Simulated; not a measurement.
# Pressure against volume in ScW

The cell was found from a proposed guess, not taken from experiment.

Method: DFT PBE, scalar-relativistic, plane waves, PAW. Plane waves to 420 eV, a 10×10×2 mesh through Γ for the 8-atom cell and 0.10 eV Gaussian smearing; collinear spin.

```
Sc W
1.0
     3.20828    0.00000    0.00000
     0.00000    3.20828    0.00000
     0.00000    0.00000   15.54962
Sc W
4 4
Direct
  0.00000 0.50000 0.73608
  0.50000 0.00000 0.26392
  0.50000 0.00000 0.57178
  0.00000 0.50000 0.42822
  0.00000 0.50000 0.94679
  0.50000 0.00000 0.85099
  0.50000 0.00000 0.05321
  0.00000 0.50000 0.14901
```

The cell was set to several volumes, with shape and atoms relaxed at each where symmetry leaves them free. Pressure is positive in compression, and energies count from the lowest row. No row has a gap on its mesh.

| row | V (Å³/atom) | P (GPa) | ΔE (meV/atom) | largest moment (μB) |
| --- | --- | --- | --- | --- |
| 1 | 17.606 | 14.99 | 100.3 | 0.00 |
| 2 | 18.206 | 10.35 | 53.4 | 0.00 |
| 3 | 18.806 | ? | ? | ? |
| 4 | 19.406 | 2.87 | 5.6 | 0.00 |
| 5 | 20.007 | 0.00 | 0.0 | 0.22 |
| 6 | 20.607 | -2.53 | 4.8 | 0.26 |
| 7 | 21.207 | -4.68 | 18.4 | 0.28 |
| 8 | 22.007 | -6.85 | 47.8 | 0.32 |

Problem. Find B = −V·ΔP/ΔV from rows 4 and 6 and from rows 1 and 2, and from the two its slope B′ and its value B0 at zero pressure.

Solution. Rows 4 and 6 give −(19.406 + 20.607)/2 × (-2.53 − (2.87))/(20.607 − 19.406) = 90.0 GPa at a mean pressure of 0.17 GPa. Rows 1 and 2 give −(17.606 + 18.206)/2 × (10.35 − (14.99))/(18.206 − 17.606) = 138.5 GPa at a mean pressure of 12.67 GPa. So B′ = (138.5 − 90.0)/(12.67 − (0.17)) = 3.88 and B0 = 90.0 − 3.88 × (0.17) = 89.3 GPa. A third-order Birch–Murnaghan fit to all the energies gives B0 = 89.9 GPa and B′ = 4.0.

Problem. Estimate the pressure and energy of row 3.

Solution. From row 5, V0 = 20.007 × (1 + (0.00)/89.3) = 20.007 Å³/atom. Murnaghan's form P = (B0/B′)·[(V0/V)^B′ − 1] gives (89.3/3.88) × [(20.007/18.806)^3.88 − 1] = 6.25 GPa; the computed pressure is 6.34 GPa, so the estimate is off by -0.09 GPa. The work of compression from row 4, with the mean of the two pressures, gives ΔE = 5.6 + (6.25 + 2.87)/2 × (19.406 − 18.806)/160.2 × 1000 = 22.7 meV/atom (1 eV/Å³ = 160.2 GPa); the computed value is 22.5 meV/atom. Its largest moment is 0.00 μB.

Spin–orbit coupling, which can matter for W, is left out. The magnetic state reached may not be the lowest. All volumes keep the k mesh of the relaxed cell. The moments change along the series, which bends the curve. Symmetry constrained the relaxation, so the result can be a saddle point.

Wall-clock times with 8 atoms in the input, where recorded: PBE cell relaxation (2 runs), 42 s to 11 min each; PBE fixed-volume relaxation (7 runs), 6.2 to 11 min each. They ran on one thread of Intel Xeon at 2.7 GHz. Launch command: `dft run input.yaml --threads 1 --pin off --max-ram 2560MiB --backend cpu --events-out ev --progress --plain --runs-dir out`. This isn't a like-for-like benchmark. The hosts were shared, and the program was a development build.
